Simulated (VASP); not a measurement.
A run of VASP 6.6.1 is set up as follows.

The input INCAR:

```
ALGO = Normal
EDIFF = 1E-7
ENCUT = 520
GGA = PE
ISIF = 2
ISMEAR = -1
LASPH = T
LCHARG = T
LELF = T
LREAL = F
LVHAR = T
LWAVE = F
NBANDS = 15
NELM = 100
PREC = Accurate
SIGMA = 0.02
```

The input KPOINTS:

```
k-points
0
Gamma
  8 8 8
```

Contents of POSCAR:

```
YN
1.0
    0.0000000000      2.6337218759      2.6866596856
    2.6337218759      0.0000000000      2.6866596856
    2.6337218759      2.6337218759      0.0000000000
Y N
1 1
Direct
    0.0000000000      0.0000000000      0.0000000000
    0.2500000000      0.2500000000      0.2500000000
```

Potentials or basis: VASP PAW PBE potentials, release 64 (Y_sv, N).

Launch:

```sh
$ cat potpaw_PBE.64/Y_sv/POTCAR potpaw_PBE.64/N/POTCAR > POTCAR
$ mpirun -np 1 vasp_std > vasp.out
```

Estimate the pressure.

-1.6 GPa.

What does it give for the band gap on the k mesh?

1.99 eV, indirect (least direct gap 2.17 eV).

Stress tensor (GPa, compression positive):
```
-1.38  0.00  0.00
 0.00 -1.38  0.00
 0.00  0.00 -2.15
```

A k mesh can miss the band edges.

Run time: the PBE single point behind this (2 atoms in its input) took 16 s of wall time on one MPI rank of Intel Xeon 6975P-C (Granite Rapids). The host was shared, so the time is rough.
